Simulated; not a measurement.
B: energy above lowest point and pressure against volume per atom

Equation of state of a cubic crystal from periodic Kohn-Sham density functional theory without spin; pressure of the converged LAPW basis. The results are calculated, by a development build.

Cell of the first row (space group Fd-3m, No. 227):
```
B
1.0
      0.0000     1.9702     1.9702
      1.9702     0.0000     1.9702
      1.9702     1.9702     0.0000
B
2
Direct
  0.00000 0.00000 0.00000
  0.25000 0.25000 0.25000
```

Settings of every row: formula B; structure type diamond; functional r2SCAN; spin treatment none; k mesh 14x14x14; occupation method fermi-dirac; occupation width 0.1 eV; datasets all-electron LAPW; dirac inner shells no; nucleus point.

Limits: a cubic model structure, not a phase known at ambient conditions; modest k-mesh, values are not fully converged in k.

```
row  volume per atom (Å³)  energy above lowest point (meV/atom)  pressure (GPa)
  1                 7.647                                 34.98          17.759
  2                 7.897                                     ?               ?
  3                 8.146                                  1.94           4.089
  4                 8.396                                     0          -1.473
  5                 8.645                                  6.16          -6.332
```

Question: what energy above lowest point and pressure should row 2 give?

Worked fit of energy above lowest point. Take u = (V_r/V)^(2/3) − 1 with V_r = 8.271 Å³ an atom, which is twice the finite (Eulerian) strain; such expansions in the strain, on which the Birch-Murnaghan equation of state is built, carry the rest volume and the bulk modulus. The shown rows have u = 0.05369, 0.0102, -0.00995, -0.02905. Least squares give energy above lowest point = −0.101 + 89.97 × u + 10495.5 × u² meV/atom; a straight line predicts inner rows, each left out in turn, worse (root mean square 11 against 0.088 meV/atom). The rows lie off it by 0.00, 0.03, -0.04, 0.02. Its lowest point lies at u = -0.0043, or V = 8.324 Å³ an atom, and the curvature there gives the bulk modulus at fixed shape and fractions, B = (4/9)(1 + u)² E″(u)/V = 178 GPa. The withheld row has u = 0.03133, so the fit gives −0.101 + 89.97 × (0.03133) + 10495.5 × (0.03133)² = 13.02 meV/atom.

The calculation gave 13.15 meV/atom. The fit lies 0.13 meV/atom (0.37 % of the column's range) below it; its largest miss of a shown row is 0.04 meV/atom.

Worked fit of pressure. Take u = (V_r/V)^(2/3) − 1 with V_r = 8.271 Å³ an atom, which is twice the finite (Eulerian) strain; such expansions in the strain, on which the Birch-Murnaghan equation of state is built, carry the rest volume and the bulk modulus. The shown rows have u = 0.05369, 0.0102, -0.00995, -0.02905. Least squares give pressure = 1.2125 + 276.643 × u + 587.15 × u² GPa; a straight line predicts inner rows, each left out in turn, worse (root mean square 0.61 against 0.018 GPa). The rows lie off it by 0.001, -0.006, 0.009, -0.004 (root mean square 0.0058 GPa). The pressure vanishes at u = -0.0044, or V = 8.326 Å³ an atom, and there the bulk modulus at fixed shape and fractions is B = −V dP/dV = (2/3)(1 + u) dP/du = 180 GPa. The withheld row has u = 0.03133, so the fit gives 1.2125 + 276.643 × (0.03133) + 587.15 × (0.03133)² = 10.456 GPa.

The calculation gave 10.459 GPa. The fit lies 0.003 GPa (0.012 % of the column's range) below it; its largest miss of a shown row is 0.009 GPa.
